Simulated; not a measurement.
## A15 or BiF3 (D0_3)? A series of compounds of H

Computed with an electronic-structure code, DFT PBE, scalar-relativistic, plane waves, PAW. Settings: cutoff 420 eV, Γ-centred meshes spaced at most about 0.3 Å⁻¹, and about 0.25 Å⁻¹ or finer for metals (2π included), Gaussian smearing. No spin polarisation.

Energies over the elements count from the elements' standard structures at the same level (H₂ as a molecule), with no fitted energy shifts.

All energies are static (0 K, no zero-point motion). Each compound was relaxed in the A15 type (Pm-3n, coordination in Al3H: H 12 from 2.8 Å) and in the BiF3 (D0_3) type (Fm-3m, H 8+6 from 2.7 Å), counting Al atoms around H. ΔX is the difference between the highest and lowest Pauling electronegativity, and the ratio divides the covalent radius of the least electronegative element by that of the most electronegative one. No cell has a gap on its mesh.

```tsv
compound	ΔX	radius ratio	ΔE_f A15 (eV/atom)	V A15 (Å³/atom)	V BiF3 (D0_3) (Å³/atom)
Zn3H	0.55	3.94	0.44	13.4	13.5
Al3H	0.59	3.90	0.54	15.2	14.7
Nb3H	0.60	5.29	0.75	15.6	15.8
Cs3H	1.41	7.87	0.35	75.8	77.1
```

Problem. Give the energy difference between the two types for each row.

Solution.

```tsv
compound	E(BiF3 (D0_3)) − E(A15) (meV/atom)	source (A15 / BiF3 (D0_3))
Zn3H	30	invented / invented
Al3H	-118	invented / invented
Nb3H	73	invented / invented
Cs3H	16	invented / invented
```

The A15 type is lower in Zn3H, Nb3H and Cs3H. The BiF3 (D0_3) type is lower in Al3H. Among the forms computed, another lies lower than both in Al3H (Pmmn, 8 atoms, invented, 255 meV/atom below the better), Nb3H (C2/c, 8 atoms, invented, 858 meV/atom below the better) and Cs3H (Pmmm, 4 atoms, invented, 306 meV/atom below the better).

For metals, differences of a few meV/atom aren't resolved. With hydrogen, zero-point motion can shift formation energies by some tens of meV/atom. A cell with a positive formation energy lies above its elements, though another form of the compound may be stable. Cells held in a type by symmetry can be saddle points.

In counts of neighbours, a plus sign parts nearer from farther groups; the shortest distance is added where it exceeds 1.18 times the sum of covalent radii. Some candidate types were left out of the draw beforehand, so a known form may be missing.
